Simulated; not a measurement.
# The perfect zigzag graphene nanoribbon (N = 7, H edges)

Aim: is the zigzag graphene nanoribbon (N = 7, H edges) a metal or a semiconductor?

Method: DFT PBE, plane waves, PAW; relaxation of a wire's period, in the first sound run; inputs show where later runs differ.

### 1. The structure

The cell holds 16 atoms: 2 H and 14 C. Cell: a = 22.630 Å, b = 7.000 Å, c = 2.460 Å, α = 90.0°, β = 90.0°, γ = 90.0°. Vacuum lies along a and b. The structure's axis is c.

### 2. Relaxation of atoms and period

Band widths follow the bond lengths, so the wire is relaxed first. The atoms and the third cell vector are free; the box across stays fixed as vacuum. Moments are seeded so that a magnetic state can form if it lies lower. A Fermi-Dirac smearing is set since the result may be a metal. The pressure printed is a third of the stress's trace over the whole box, vacuum included; only the stress along the axis is relaxed.

input.yaml reads:

```yaml
crystal:
  lattice:
    - [22.63, 0.0, 0.0]
    - [0.0, 7.0, 0.0]
    - [0.0, 0.0, 2.4595121467]
  atoms:
    - { symbol: H, position: [0.154661953, 0.5, 0.0] }
    - { symbol: C, position: [0.201944322, 0.5, 0.0], spin: 0.5 }
    - { symbol: C, position: [0.327441449, 0.5, 0.0] }
    - { symbol: C, position: [0.390190013, 0.5, 0.0] }
    - { symbol: C, position: [0.515687141, 0.5, 0.0] }
    - { symbol: C, position: [0.578435705, 0.5, 0.0] }
    - { symbol: C, position: [0.703932833, 0.5, 0.0] }
    - { symbol: C, position: [0.766681396, 0.5, 0.0] }
    - { symbol: C, position: [0.233318604, 0.5, 0.5] }
    - { symbol: C, position: [0.296067167, 0.5, 0.5] }
    - { symbol: C, position: [0.421564295, 0.5, 0.5] }
    - { symbol: C, position: [0.484312859, 0.5, 0.5] }
    - { symbol: C, position: [0.609809987, 0.5, 0.5] }
    - { symbol: C, position: [0.672558551, 0.5, 0.5] }
    - { symbol: C, position: [0.798055678, 0.5, 0.5], spin: -0.5 }
    - { symbol: H, position: [0.845338047, 0.5, 0.5] }
magnetization:
  spin_polarized: true
kpoints:
  mp_grid: { grid: [1, 1, 33] }
scf:
  occupations: { method: fermi_dirac, width: 0.05 }
hamiltonian:
  xc: pbe
relax:
  cell: { fix: [a, b, alpha, beta, gamma] }
  max_steps: 60
```

Started as:

```console
dft run input.yaml --threads 8 --pin off --max-ram 16384MiB --backend cpu --events-out ev --progress --plain --runs-dir out
```

Numbers of over 12 decimals in the logs are rounded to 6 here.

The log of the run:

```text
Engine: dft, x86_64-unknown-linux-gnu
Pseudopotentials: kind: paw
Pseudopotential: H, paw, valence charge 1, recommended cutoff 420 eV (normal), H.paw
Pseudopotential: C, paw, valence charge 4, recommended cutoff 420 eV (normal), C.paw
Functional definition: PBE
  parameter kappa = 0.804
  parameter beta = 0.066725
  exchange = pbe_x(kappa = kappa, mu = beta*pi^2/3)
  correlation = pbe_c(beta = beta)
Crystal: 16 atoms, lattice volume = 389.611 Å³
Basis set: ecut = 420 eV, 7573 PW (Γ), exchange–correlation on 320×96×36 points (8 copies of the dense FFT grid, shifted against one another)
Bands: 46, of which v1, the nominal top of the filled ones, is band 29 counted from 1 (28 counted from 0)
Symmetry: 4 space group operations
Space group: Pmm2 (ITA 25), of the structure as read, at distance tolerance 7.3e-5 Å
Magnetic group: BNS 51.293 (UNI 391), of the structure as read, at distance tolerance 7.3e-5 Å
k-points: 17 of 33
Non-local potential: H, projectors of the file, l = 0: 2, l = 1: 1
Non-local potential: C, projectors of the file, l = 0: 2, l = 1: 2, l = 2: 1
PAW form: soft (Blöchl's): semilocal exchange-correlation on the pseudo side does not see the compensation charge
PAW one-centre angular grid: H, 110 points (default); XC on 64 Gauss nodes
PAW one-centre angular grid: C, 110 points (default); XC on 64 Gauss nodes
Initial density: superposition of atomic densities (neutral atoms: chi_scale 0, normalization atom)
Starting moments: Σ|m| = 1 μB on 2 of 16 sites
Starting magnetic order: antiferromagnet; an inversion exchanges its spin sublattices: spin-degenerate at every k-point
Initial wavefunctions: pseudopotential atomic-orbital guess
Functional: x = pbe(κ = 0.804, μ = 0.219515), c = pbe(β = 0.066725)
SCF iter   1: F=—  HF=-3553.596439 eV  |F-HF|=—  |Δ(HF+E_count)|=         —  Δρ=3.92e-2 (↑3.92e-2 ↓3.92e-2)  dr2=2.29e1  dr2_m=6.77e-2  M=-0.000 μB ∫|m|=0.697 μB  β_m=0.30  ethr=3.10e-3  ⟨swp⟩=6.9  Hψ=7669  notcnv=0  defer=167
preconditioner: auto → Resta (q_TF=auto, 1.986 Å⁻¹)  ε∞=1.8  [insulator: Δε(μ)=0.345 eV  Ē_g=16.308 eV  σ=0.050 eV  W_gap=0.94  n_scr=54 (ndim 8)  ℏωp=14.3 eV  f_vac=0.542  D(μ)=0.26/eV (n_scr^D=2)  ε∞_Penn≈1.8  vacuum switching on, ρ_ref=1.9e-2 e/Å³]
spin=Collinear: Resta preconditioning applied to the charge; magnetization (m = ρ↑ − ρ↓) channel mixes plain (no charge-response kernel on spin).
SCF iter   2: F=—  HF=-3547.962102 eV  |F-HF|=—  |Δ(HF+E_count)|=    5.63e0  Δρ=2.55e-2 (↑2.55e-2 ↓2.55e-2)  dr2=9.26e0  dr2_m=3.61e-2  M=0.000 μB ∫|m|=0.720 μB  β_m=0.30  ethr=3.10e-3  ⟨swp⟩=2.8  Hψ=3180  notcnv=0  defer=340
SCF iter   3: F=—  HF=-3544.436754 eV  |F-HF|=—  |Δ(HF+E_count)|=    3.53e0  Δρ=5.70e-3 (↑5.69e-3 ↓5.70e-3)  dr2=2.40e-1  dr2_m=2.02e-2  M=-0.000 μB ∫|m|=0.727 μB  β_m=0.30  ethr=3.10e-3  ⟨swp⟩=5.0  Hψ=3384  notcnv=0  defer=340
SCF iter   4: F=—  HF=-3544.413358 eV  |F-HF|=—  |Δ(HF+E_count)|=   2.34e-2  Δρ=2.48e-3 (↑2.48e-3 ↓2.48e-3)  dr2=3.76e-2  dr2_m=1.09e-2  M=0.000 μB ∫|m|=0.753 μB  β_m=1.00  ethr=4.13e-4  ⟨swp⟩=4.1  Hψ=2888  notcnv=0  defer=310
SCF iter   5: F=—  HF=-3544.423823 eV  |F-HF|=—  |Δ(HF+E_count)|=   1.05e-2  Δρ=9.77e-4 (↑9.77e-4 ↓9.58e-4)  dr2=6.40e-3  dr2_m=6.19e-4  M=-0.000 μB ∫|m|=0.819 μB  β_m=0.30  ethr=6.49e-5  ⟨swp⟩=2.7  Hψ=2387  notcnv=0  defer=310
SCF iter   6: F=—  HF=-3544.425531 eV  |F-HF|=—  |Δ(HF+E_count)|=   1.71e-3  Δρ=6.51e-4 (↑6.23e-4 ↓6.51e-4)  dr2=2.56e-3  dr2_m=4.61e-4  M=0.000 μB ∫|m|=0.833 μB  β_m=1.00  ethr=1.10e-5  ⟨swp⟩=1.0  Hψ=1338  notcnv=0  defer=310
SCF iter   7: F=—  HF=-3544.427097 eV  |F-HF|=—  |Δ(HF+E_count)|=   1.57e-3  Δρ=2.62e-4 (↑2.62e-4 ↓2.07e-4)  dr2=6.46e-4  dr2_m=1.14e-4  M=-0.000 μB ∫|m|=0.869 μB  β_m=1.00  ethr=4.41e-6  ⟨swp⟩=2.9  Hψ=2297  notcnv=0  defer=310
SCF iter   8: F=—  HF=-3544.427389 eV  |F-HF|=—  |Δ(HF+E_count)|=   2.91e-4  Δρ=1.25e-4 (↑1.18e-4 ↓1.25e-4)  dr2=6.03e-5  dr2_m=3.56e-5  M=0.000 μB ∫|m|=0.891 μB  β_m=1.00  ethr=1.11e-6  ⟨swp⟩=2.5  Hψ=2205  notcnv=0  defer=310
SCF iter   9: F=—  HF=-3544.427602 eV  |F-HF|=—  |Δ(HF+E_count)|=   2.14e-4  Δρ=7.09e-5 (↑7.08e-5 ↓7.09e-5)  dr2=1.60e-5  dr2_m=1.11e-5  M=-0.000 μB ∫|m|=0.903 μB  β_m=1.00  ethr=1.04e-7  ⟨swp⟩=2.0  Hψ=2453  notcnv=0  defer=310
SCF iter  10: F=—  HF=-3544.427668 eV  |F-HF|=—  |Δ(HF+E_count)|=   6.57e-5  Δρ=3.36e-5 (↑3.36e-5 ↓3.33e-5)  dr2=1.24e-6  dr2_m=3.51e-6  M=-0.000 μB ∫|m|=0.910 μB  β_m=0.30  ethr=2.75e-8  ⟨swp⟩=2.0  Hψ=2241  notcnv=0  defer=310
Mixer restart at iter 10: flushing history
spin-set hold released at iteration 10 (site moments contracting): the magnetisation degrees of freedom join the quasi-Newton model from the next iteration; the mixer history was flushed
SCF iter  11: F=—  HF=-3544.427703 eV  |F-HF|=—  |Δ(HF+E_count)|=   3.46e-5  Δρ=2.95e-5 (↑2.90e-5 ↓2.95e-5)  dr2=5.44e-7  dr2_m=2.81e-6  M=0.000 μB ∫|m|=0.912 μB  β_m=0.65  ethr=2.14e-9  ⟨swp⟩=2.0  Hψ=2227  notcnv=0  defer=310
SCF iter  12: F=—  HF=-3544.427742 eV  |F-HF|=—  |Δ(HF+E_count)|=   3.98e-5  Δρ=1.89e-5 (↑1.89e-5 ↓1.15e-5)  dr2=7.43e-6  dr2_m=6.98e-7  M=-0.000 μB ∫|m|=0.917 μB  β_m=0.54  ethr=9.37e-10  ⟨swp⟩=3.0  Hψ=2892  notcnv=0  defer=310
SCF iter  13: F=—  HF=-3544.427742 eV  |F-HF|=—  |Δ(HF+E_count)|=   7.47e-7  Δρ=1.43e-5 (↑1.16e-5 ↓1.43e-5)  dr2=8.30e-7  dr2_m=5.84e-7  M=0.000 μB ∫|m|=0.917 μB  β_m=0.68  ethr=9.37e-10  ⟨swp⟩=3.3  Hψ=2361  notcnv=0  defer=310
SCF iter  14: F=—  HF=-3544.427743 eV  |F-HF|=—  |Δ(HF+E_count)|=   9.76e-7  Δρ=7.52e-6 (↑7.52e-6 ↓7.08e-6)  dr2=4.29e-7  dr2_m=1.55e-7  M=0.000 μB ∫|m|=0.919 μB  β_m=0.63  ethr=9.37e-10  ⟨swp⟩=2.0  Hψ=2240  notcnv=0  defer=310
SCF iter  15: F=—  HF=-3544.427743 eV  |F-HF|=—  |Δ(HF+E_count)|=   2.77e-7  Δρ=2.17e-6 (↑2.17e-6 ↓2.13e-6)  dr2=2.13e-7  dr2_m=7.50e-9  M=-0.000 μB ∫|m|=0.920 μB  β_m=0.48  ethr=7.39e-10  ⟨swp⟩=2.0  Hψ=2240  notcnv=0  defer=310
SCF iter  16: F=—  HF=-3544.427743 eV  |F-HF|=—  |Δ(HF+E_count)|=   1.79e-8  Δρ=7.16e-7 (↑7.16e-7 ↓6.99e-7)  dr2=7.36e-9  dr2_m=1.30e-9  M=-0.000 μB ∫|m|=0.921 μB  β_m=0.43  ethr=1.72e-10  ⟨swp⟩=2.5  Hψ=4890  notcnv=0
SCF iter  17: F=—  HF=-3544.427743 eV  |F-HF|=—  |Δ(HF+E_count)|=   1.89e-9  Δρ=3.61e-7 (↑3.55e-7 ↓3.61e-7)  dr2=3.46e-10  dr2_m=3.77e-10  M=0.000 μB ∫|m|=0.921 μB  β_m=0.54  ethr=1.27e-11  ⟨swp⟩=3.0  Hψ=3668  notcnv=0
SCF iter  18: F=-3544.427743 eV  HF=-3544.427743 eV  |F-HF|=6.91e-11  |Δ(HF+E_count)|=  6.68e-10  Δρ=2.14e-7 (↑2.13e-7 ↓2.14e-7)  dr2=1.82e-10  dr2_m=1.38e-10  M=-0.000 μB ∫|m|=0.921 μB  ethr=1.00e-12  ⟨swp⟩=2.4  Hψ=2698  notcnv=0
SCF 1 converged in 18 iterations: F = -3544.427743 eV  dr2 = 1.82e-10
[...]
eigensolver tolerance schedule: the retry pair's looser diagonalisation over-reported the residual by 4351.32 of it (diagonalisation noise at 1.05 of the residual, at the tolerance the schedule requests for it); recorded, not acted on — ethr = c·dr2/N_el stays at c = 1.0e-1
preconditioner: auto → Resta (q_TF=auto, 1.986 Å⁻¹)  ε∞=2.0  [insulator: Δε(μ)=0.468 eV  Ē_g=14.263 eV  σ=0.050 eV  W_gap=0.98  n_scr=54 (ndim 8)  ℏωp=14.3 eV  f_vac=0.597  D(μ)=0.10/eV (n_scr^D=0)  ε∞_Penn≈2.0  vacuum switching on, ρ_ref=1.5e-2 e/Å³]
spin=Collinear: Resta preconditioning applied to the charge; magnetization (m = ρ↑ − ρ↓) channel mixes plain (no charge-response kernel on spin).
SCF iter   2: F=—  HF=-3544.489404 eV  |F-HF|=—  |Δ(HF+E_count)|=   7.29e-5  Δρ=4.98e-6 (↑4.98e-6 ↓4.98e-6)  dr2=2.30e-8  dr2_m=1.92e-10  M=0.000 μB ∫|m|=0.895 μB  β_m=0.55  ethr=8.39e-11  ⟨swp⟩=3.2  Hψ=3463  notcnv=0  defer=25
SCF iter   3: F=—  HF=-3544.489459 eV  |F-HF|=—  |Δ(HF+E_count)|=   5.54e-5  Δρ=1.31e-6 (↑1.29e-6 ↓1.31e-6)  dr2=2.34e-8  dr2_m=4.18e-11  M=-0.000 μB ∫|m|=0.895 μB  β_m=0.47  ethr=3.96e-11  ⟨swp⟩=2.5  Hψ=2491  notcnv=0  defer=24
SCF iter   4: F=—  HF=-3544.489464 eV  |F-HF|=—  |Δ(HF+E_count)|=   5.14e-6  Δρ=4.88e-7 (↑4.88e-7 ↓4.48e-7)  dr2=8.43e-9  dr2_m=1.98e-11  M=0.000 μB ∫|m|=0.895 μB  β_m=0.36  ethr=3.96e-11  ⟨swp⟩=2.1  Hψ=1803  notcnv=0  defer=24
SCF iter   5: F=—  HF=-3544.489463 eV  |F-HF|=—  |Δ(HF+E_count)|=   8.20e-7  Δρ=2.58e-7 (↑2.58e-7 ↓2.52e-7)  dr2=6.89e-10  dr2_m=1.35e-11  M=0.000 μB ∫|m|=0.895 μB  β_m=0.60  ethr=1.45e-11  ⟨swp⟩=2.5  Hψ=2244  notcnv=0  defer=24
SCF iter   6: F=—  HF=-3544.489463 eV  |F-HF|=—  |Δ(HF+E_count)|=   7.81e-9  Δρ=1.08e-7 (↑1.08e-7 ↓1.04e-7)  dr2=1.79e-10  dr2_m=5.72e-12  M=0.000 μB ∫|m|=0.895 μB  β_m=0.61  ethr=1.19e-12  ⟨swp⟩=2.0  Hψ=2166  notcnv=0  defer=24
iter 7 met the thresholds in force, and the SCF goes on: an eigenvalue changes by 0.08 meV, over its tolerance of 0.05 meV (output.eigenvalues, Limitations)
SCF iter   7: F=-3544.489463 eV  HF=-3544.489463 eV  |F-HF|=1.53e-9  |Δ(HF+E_count)|=  6.72e-10  Δρ=3.96e-8 (↑3.96e-8 ↓3.87e-8)  dr2=5.76e-11  dr2_m=2.50e-12  M=-0.000 μB ∫|m|=0.895 μB  β_m=0.51  ethr=1.00e-12  ⟨swp⟩=4.1  Hψ=4312  notcnv=0
iter 8 met the thresholds in force, and the SCF goes on: an eigenvalue changes by 0.06 meV, over its tolerance of 0.05 meV (output.eigenvalues, Limitations)
SCF iter   8: F=-3544.489463 eV  HF=-3544.489463 eV  |F-HF|=1.48e-9  |Δ(HF+E_count)|=  8.91e-11  Δρ=2.53e-8 (↑2.47e-8 ↓2.53e-8)  dr2=5.32e-12  dr2_m=1.17e-12  M=0.000 μB ∫|m|=0.895 μB  β_m=1.00  ethr=1.00e-12  ⟨swp⟩=3.0  Hψ=4399  notcnv=0
Mixer restart at iter 8: flushing history
SCF iter   9: F=-3544.489463 eV  HF=-3544.489463 eV  |F-HF|=2.41e-11  |Δ(HF+E_count)|=   1.50e-9  Δρ=2.33e-8 (↑2.33e-8 ↓2.21e-8)  dr2=2.19e-11  dr2_m=3.75e-13  M=0.000 μB ∫|m|=0.895 μB  ethr=1.00e-12  ⟨swp⟩=2.9  Hψ=4391  notcnv=0
SCF 6 converged in 9 iterations: F = -3544.489463 eV  dr2 = 2.19e-11
relax step   6: F+E_penalty+E_count = -3544.48946340 eV  Δ(F+E_penalty+E_count) = -8.533e-4 eV  max|allowed force component| = 1.189e-3 eV/Å  Δτ_max = 0.0000 Å  P = +0.040 GPa  Ω = 390.342 Å³  fix = [a, b, alpha, beta, gamma]  reactions: a +0.002, b +0.124 GPa  stress off target by 6.52e-3 GPa on what of the cell is left free  SCF on the basis re-selected at this cell (its energy is not comparable with the rows above)  (9 SCF iters)
basis re-selected at this cell: Δ(F+E_penalty+E_count) = -8.533e-4 eV, ΔP = +0.002 GPa vs the last step (what re-selecting the basis moved, of the pressure what is left beyond the Pulay correction that the steps carried, after the strain that the cell walked since its last selection, with what the two solves' SCF thresholds leave and, on support functions, any second-order correction that the steps lacked; it is no m [...]
SCF converged after 9 iterations
an eigenvalue changed by more than its tolerance at an iteration that met the thresholds in force, so the SCF went on 2 times, its first undamped step at iteration 8: the last check found none over its tolerance
Magnetization: 0.0000 μB (29.0000 up, 29.0000 down)
Absolute magnetization: 0.8953 μB (∫|ρ↑−ρ↓|, with the PAW one-centre terms)
Spin contamination: 0.2671 ħ² per cell (⟨S²⟩ above its minimum at these occupations)
Per-site moments (μB) at R_I (Å): [(-0.00212288, 0.450505), (0.054994, 0.450505), (-0.011903, 0.585951), (0.012140, 0.586543), (-0.00761915, 0.586650), (0.00771772, 0.586543), (-0.029869, 0.585951), (0.022927, 0.580817), (-0.022927, 0.580817), (0.029869, 0.585951), (-0.00771772, 0.586543), (0.00761914, 0.586650), (-0.012140, 0.586543), (0.011903, 0.585951), (-0.054994, 0.450505), (0.00212288, 0.450505)]
Free energy (F): -3544.489463 eV
Harris-Foulkes:  -3544.489463 eV  (|F-HF|=2.41e-11)
Internal energy: -3544.487926 eV  (E = F + TS)
E sigma→0 (E₀):  -3544.488694 eV
Entropy (-TS):   -0.001538 eV (-0.096 meV/atom)
Fermi energy:    -0.443651 eV
--- Per-component energies (eV) ---
  E_band       = -542.922917
  E_kinetic    = 1297.229768
  E_local      = -12941.748795  (includes V_loc(G=0)·N_el)
  E_nonlocal   = 385.633974
  E_hartree    = 5832.880149
  E_xc         = -688.708662
  E_vxc        = -853.293975  (∫ρ·V_xc dr)
  E_paw        = -1391.825755  (= ΣΔE_a)
  E_vpaw       = -96.501738  (= ΣTr[D̂ρ^β])
  E_aug_tail   = -0.002635  (compensation charges beyond the density's cutoff)
  E_ewald      = 3962.054030
  E_smearing   = -0.001538  (= −TS)
  E_closure    = 0.000000  (closes the sum)
  Σ components = -3544.489463   (vs F -3544.489463, Δ=0.00e0)
--- Forces (eV/Å), atoms counted from 1 ---
  atom   1  H      0.00072737     0.00000000     0.00000000
  atom   2  C     -0.00118895     0.00000000     0.00000000
  atom   3  C     -0.00087548     0.00000000     0.00000000
  atom   4  C      0.00082023     0.00000000     0.00000000
  atom   5  C     -0.00085084     0.00000000     0.00000000
  atom   6  C      0.00092391     0.00000000     0.00000000
  atom   7  C     -0.00041377     0.00000000     0.00000000
  atom   8  C     -0.00023921     0.00000000     0.00000000
  atom   9  C      0.00023656     0.00000000     0.00000000
  atom  10  C      0.00041461     0.00000000     0.00000000
  atom  11  C     -0.00092172     0.00000000     0.00000000
  atom  12  C      0.00085710     0.00000000     0.00000000
  atom  13  C     -0.00081521     0.00000000     0.00000000
  atom  14  C      0.00087571     0.00000000     0.00000000
  atom  15  C      0.00118785     0.00000000     0.00000000
  atom  16  H     -0.00073799     0.00000000     0.00000000
  max |Σ_I F_I| component: 1.81e-7 eV/Å
--- Stress (GPa, compression-positive) ---
        0.002030       0.000000       0.000000
        0.000000       0.123589       0.000000
        0.000000       0.000000      -0.006522
  P = ⅓ Tr σ = 0.0397 GPa (0.397 kbar)
--- Relaxed structure (5 steps of the walk, 5 accepted, 1 SCFs on fresh bases) ---
  F+E_penalty+E_count = -3544.48946340 eV   max|allowed force component| = 1.189e-3 eV/Å   (the final SCF, on the basis selected at the relaxed cell)
  cell:  # Å, volume = 390.3417 Å³
    - [22.63, 0.0, 0.0]
    - [0.0, 7.0, 0.0]
    - [0.0, 0.0, 2.464123]
  atoms:
    - { symbol: H, position: [0.153249, 0.5, 0.0] }
    - { symbol: C, position: [0.201510, 0.5, 0.0] }
    - { symbol: C, position: [0.326610, 0.5, 0.0] }
    - { symbol: C, position: [0.389823, 0.5, 0.0] }
    - { symbol: C, position: [0.515695, 0.5, 0.0] }
    - { symbol: C, position: [0.578809, 0.5, 0.0] }
    - { symbol: C, position: [0.704630, 0.5, 0.0] }
    - { symbol: C, position: [0.768370, 0.5, 0.0] }
    - { symbol: C, position: [0.231630, 0.5, 0.5] }
    - { symbol: C, position: [0.295370, 0.5, 0.5] }
    - { symbol: C, position: [0.421191, 0.5, 0.5] }
    - { symbol: C, position: [0.484305, 0.5, 0.5] }
    - { symbol: C, position: [0.610176, 0.5, 0.5] }
    - { symbol: C, position: [0.673390, 0.5, 0.5] }
    - { symbol: C, position: [0.798490, 0.5, 0.5] }
    - { symbol: H, position: [0.846751, 0.5, 0.5] }
```

Wall time 5.1 min (8 threads of Intel Xeon at 2.50GHz (Skylake/Cascade Lake), shared host); peak memory 1.3 GiB; 15 min of CPU time.

Step by step:

```tsv
step	energy less that of the first step (eV)	largest force component (eV/Å)	pressure (GPa)	volume (Å³)
1	0.0000	1.6225	0.73	389.61
2	-0.0489	0.7423	0.24	390.22
3	-0.0609	0.0301	0.10	390.16
4	-0.0608	0.0074	0.01	390.40
5	-0.0609	0.0011	0.04	390.34
6*	-0.0617	0.0012	0.04	390.34
```

Relaxation steps marked * repeat the geometry before them on a plane-wave basis chosen anew for their cell, so energy and pressure can jump there.

The run keeps the 4 symmetry operations that it works with, so distortions that break them were not tested.

```tsv
cell as run	before	after	change
c (Å)	2.460	2.464	+0.2 %
```

The atoms that moved most (Å, along periodic axes as changes of fractional coordinates times the final cell, across vacuum about the mean position):

```tsv
atom	dx	dy	dz	length
C8	0.038	0.000	0.000	0.038
C9	-0.038	0.000	0.000	0.038
H16	0.032	0.000	0.000	0.032
H1	-0.032	0.000	0.000	0.032
C3	-0.019	0.000	0.000	0.019
C14	0.019	0.000	0.000	0.019
C7	0.016	0.000	0.000	0.016
C10	-0.016	0.000	0.000	0.016
```

Final coordinates:

```cif
data_structure
_symmetry_space_group_name_H-M 'P 1'
_symmetry_Int_Tables_number 1
_cell_length_a 22.6300
_cell_length_b 7.0000
_cell_length_c 2.4641
_cell_angle_alpha 90.000
_cell_angle_beta 90.000
_cell_angle_gamma 90.000
_cell_volume 390.34
loop_
_atom_site_label
_atom_site_type_symbol
_atom_site_fract_x
_atom_site_fract_y
_atom_site_fract_z
_atom_site_occupancy
H1 H 0.15325 0.50000 0.00000 1
C2 C 0.20151 0.50000 0.00000 1
C3 C 0.32661 0.50000 0.00000 1
C4 C 0.38982 0.50000 0.00000 1
C5 C 0.51570 0.50000 0.00000 1
C6 C 0.57881 0.50000 0.00000 1
C7 C 0.70463 0.50000 0.00000 1
C8 C 0.76837 0.50000 0.00000 1
C9 C 0.23163 0.50000 0.50000 1
C10 C 0.29537 0.50000 0.50000 1
C11 C 0.42119 0.50000 0.50000 1
C12 C 0.48430 0.50000 0.50000 1
C13 C 0.61018 0.50000 0.50000 1
C14 C 0.67339 0.50000 0.50000 1
C15 C 0.79849 0.50000 0.50000 1
H16 H 0.84675 0.50000 0.50000 1
```

This step gave:

```
energy at zero smearing    : -3544.4887 eV
absolute moment            : 0.8953 μB
cell length along the wire : 2.464 Å
```

The cell's length comes to 2.464 Å with an absolute moment of 0.90 μB a cell.

(Part 1 of 4 ends here.)

[Logs are printed without paths, hosts, clocks, repeated set-up lines and the standing remarks that a program may print on its own settings, such as how far it seeks lower states.]

[Hosts, paths, dates, database ids (printed as entryN), source tags and the programs' standing remarks are cut or masked in the printed files.]
